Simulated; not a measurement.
Theory: DFT PBE, scalar-relativistic, plane waves, PAW, and for the lanthanide a 4f-in-core norm-conserving potential. All cells share a 630 eV cutoff and Γ-centred k meshes spaced about 0.3 Å⁻¹ or finer (0.25 for metals, 2π included). No spin polarisation.

These are static total energies at zero pressure.

Two forms of DyBe were relaxed alike.

A. Space group P6_3/mmc (No. 194), hexagonal, a = 4.718 Å, c = 4.032 Å. Dy has 3 Be at 2.72 Å, 6 Be at 3.39 Å, 6 Dy at 3.39 Å and 2 Dy at 4.03 Å; Be has 2 Be at 2.02 Å and 3 Dy at 2.72 Å.

B. Space group Pm-3m (No. 221), cubic, a = 3.398 Å. Dy has 8 Be at 2.94 Å and 6 Dy at 3.40 Å; Be has 8 Dy at 2.94 Å and 6 Be at 3.40 Å.

Problem. Which would you expect to be lower, and how large is the difference?

Solution. A is lower, by 97 meV/atom. A has space group P6_3/mmc (No. 194), 19.4 Å³/atom and no gap on its mesh; B has the caesium chloride type, space group Pm-3m (No. 221), 19.6 Å³/atom and no gap. Counting all near atoms (those within 1.25 times the shortest distance at each site; a plus sign parts nearer from farther groups), A has Dy 3+12, Be 2 and B has Dy 8+6, Be 8+6. Both come from trial cells of a structure search.

With atoms moved at random, A and B came back.

The lanthanide is trivalent by construction, without f bands, f moments or other valences.

Wall times, where recorded: PBE cell relaxation (2 runs, 2 to 4 atoms), 22 s to 4.6 min each on one thread; PBE phonon run, 10 min on 3 threads. They ran on Intel Xeon Platinum 8375C (Ice Lake). The times give a sense of scale, and aren't a controlled comparison. The hosts were shared, so the times are rough. The program was a development build.
